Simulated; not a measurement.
**Ge₂Pt under strain — ⁷³Ge nuclear quadrupole resonance**

Cell: a COD entry, relaxed with PBE at fixed cell and then changed (z stretched by 2 %, ions relaxed).

```
CELL_PARAMETERS angstrom
5.77900 0.00000 0.00000
0.00000 6.19700 0.00000
0.00000 0.00000 2.97228
ATOMIC_POSITIONS crystal
Ge 0.16809 0.62751 0.00000
Ge 0.83191 0.37249 0.00000
Ge 0.33191 0.12751 0.50000
Ge 0.66809 0.87249 0.50000
Pt 0.00000 0.00000 0.00000
Pt 0.50000 0.50000 0.50000
```

Atom numbers follow the list; atoms alike are taken as one site, whose name carries the number of the first.

Computed with an electronic-structure code: DFT, PBE, plane waves and PAW, scalar-relativistic, 420 eV cutoff, Γ-centred 8×8×16 k-points, Fermi–Dirac smearing 0.05 eV.

⁷³Ge: I = 9/2, Q = -196.0 mb (year-2017 value). Static lattice, zero field.

Task: At which frequencies do the ⁷³Ge NQR lines lie?

Result: For I = 9/2 and η = 0 the lines are |C_Q|/24 times 1, 2, 3 and 4; η shifts the lowest up most. At large η the states mix, and weaker lines appear at sums of the main ones; lines under 5 % of the strongest are left out.

```tsv
site	atoms	V_zz (10²¹ V/m²)	C_Q (MHz)	η	line frequencies (MHz)
Ge	1, 2, 3, 4	9.35	-44.3	0.73	3.80, 4.96, 5.40, 7.06, 8.76
```

With no gap above 0.1 eV, as in a metal, the gradients converge slowly in k; expect changes of a tenth or more on a denser mesh. Without spin–orbit coupling the gradients at and beside Pt can be off by some per cent, at some sites by more.

The relaxation (3 steps) took 58 s of wall time (58 s of CPU time) and 1.4 GiB at its peak, on 1 thread of AMD EPYC 9R45 (Zen 5) (x86_64; 16 cores open to the job, memory cap 3.0 GiB, no GPU), a shared host with a load of 0.3 a core.
